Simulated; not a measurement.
Level of theory: DFT PBE, scalar-relativistic, plane waves, PAW. All cells share a 420 eV cutoff and Γ-centred k meshes spaced at most about 0.3 Å⁻¹ (about 0.25 or finer for metals, 2π included). No spin polarisation.

All energies are static (0 K, no zero-point motion).

Two forms of ZrTa2C2 were relaxed alike.

1.

```cif
data_structure
_symmetry_space_group_name_H-M 'P4/mmm'
_symmetry_Int_Tables_number 123
_cell_length_a 4.1296
_cell_length_b 4.1296
_cell_length_c 5.6684
_cell_angle_alpha 90.000
_cell_angle_beta 90.000
_cell_angle_gamma 90.000
_cell_volume 96.67
loop_
_atom_site_label
_atom_site_type_symbol
_atom_site_symmetry_multiplicity
_atom_site_Wyckoff_symbol
_atom_site_fract_x
_atom_site_fract_y
_atom_site_fract_z
_atom_site_occupancy
Zr1 Zr 1 a 0.00000 0.00000 0.00000 1
Ta1 Ta 2 e 0.50000 0.00000 0.50000 1
C1 C 2 g 0.00000 0.00000 0.62865 1
```

2.

```cif
data_structure
_symmetry_space_group_name_H-M 'I4/mmm'
_symmetry_Int_Tables_number 139
_cell_length_a 3.6915
_cell_length_b 3.6915
_cell_length_c 9.7155
_cell_angle_alpha 90.000
_cell_angle_beta 90.000
_cell_angle_gamma 90.000
_cell_volume 132.40
loop_
_atom_site_label
_atom_site_type_symbol
_atom_site_symmetry_multiplicity
_atom_site_Wyckoff_symbol
_atom_site_fract_x
_atom_site_fract_y
_atom_site_fract_z
_atom_site_occupancy
Zr1 Zr 2 a 0.00000 0.00000 0.00000 1
Ta1 Ta 4 d 0.00000 0.50000 0.25000 1
C1 C 4 e 0.00000 0.00000 0.42173 1
```

Task: Which is lower in energy, and by how much?

Result: Cell 2 is lower, by 0.33 eV/atom. Cell 1 has space group P4/mmm (No. 123), 19.3 Å³/atom and no gap on its mesh; cell 2 has space group I4/mmm (No. 139), 13.2 Å³/atom and no gap. Counting C atoms around Ta and Zr (those within 1.25 times the shortest such distance or 1.15 times the sum of covalent radii), cell 1 has Zr 2, Ta 4 and cell 2 has Zr 8, Ta 4. Cell 1 and cell 2 both hold C–C pairs. The denser one is the lower, and pressure would at first widen the difference. Even the lower one lies +0.18 eV/atom against the reference forms of the elements (uncorrected), so neither is stable at this level. In cell 1, Zr has 2 C at 2.10 Å and 8 Ta at 3.51 Å; around Ta lie 4 C at 2.19 Å, 4 Ta at 2.92 Å and 4 Zr at 3.51 Å; C is surrounded by 1 C at 1.46 Å, 1 Zr at 2.10 Å and 4 Ta at 2.19 Å. In cell 2, around Zr lie 8 C at 2.72 Å and 8 Ta at 3.05 Å; around Ta lie 4 C at 2.49 Å, 4 Ta at 2.61 Å and 4 Zr at 3.05 Å; C is surrounded by 1 C at 1.52 Å, 4 Ta at 2.49 Å and 4 Zr at 2.72 Å. Both come from invented guesses. The lowest form computed isn't among them: it has space group R-3m (No. 166), 13.6 Å³/atom and lies 0.91 eV/atom below the best shown.

Spin–orbit coupling, which can matter for Ta, is left out. Cells relaxed within their symmetry can be saddle points. Some candidate types were left out of the draw beforehand, so a known form may be missing.
